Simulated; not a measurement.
# Two states of Gd₄Si₄NiRu₃

```xyz
12
Lattice="8.3978 -0.1205 0.0695 -0.0602 4.2954 0.0549 0.0549 0.0866 6.6483" Properties=species:S:1:pos:R:3 pbc="T T T"
Ru    3.3177    1.2527    0.1054
Ru    7.3541    0.8940    0.2902
Ni    1.0860    3.0275    0.2722
Ru    5.2958    3.3608    6.6218
Si    0.9145    1.2507    1.3585
Si    5.3537    0.8281    1.0120
Si    3.1472    3.1955    5.4667
Si    7.4176    3.2676    5.7037
Gd    1.0507    1.0678    4.5889
Gd    5.3623    1.0678    4.7502
Gd    3.0127    3.2102    2.0695
Gd    7.3198    3.0959    1.9701
```

Method: PBE; PAW, plane waves to 420 eV, 2×4×3 Γ-centred mesh, fermi-dirac occupations (width 0.0483 eV), atoms fixed.

State A: Gd9 down, Gd10 up, Gd11 up, Gd12 down (collinear spin). State B: Gd9 up, Gd10 up, Gd11 up, Gd12 up (collinear spin).

**Question.** Compare the two self-consistent states.

**Answer.** State B is lower by 1.3 meV an atom at zero smearing. So small a gap isn't resolved on this mesh where a state is a metal.

```tsv
state	free energy (meV/atom)	largest moment in a small sphere (μB)	net moment (μB/cell)	gap on mesh (eV)	pressure (GPa)	largest force (eV/Å)
A	1.7	6.98	0.00	metal	9.1	5.71
B	0.0	7.00	28.91	metal	9.1	5.71
```

Origin: a cell with a point defect, so it need not be a known compound. Caveats: the k mesh is coarse if the cell is a metal; atoms or cell far from equilibrium; f shells without a U or exact exchange are poorly placed.

Cost: two timed runs behind this (inputs of 12 atoms) took 3 min of wall time each, on 2 threads (processor not recorded). The program was a development build.
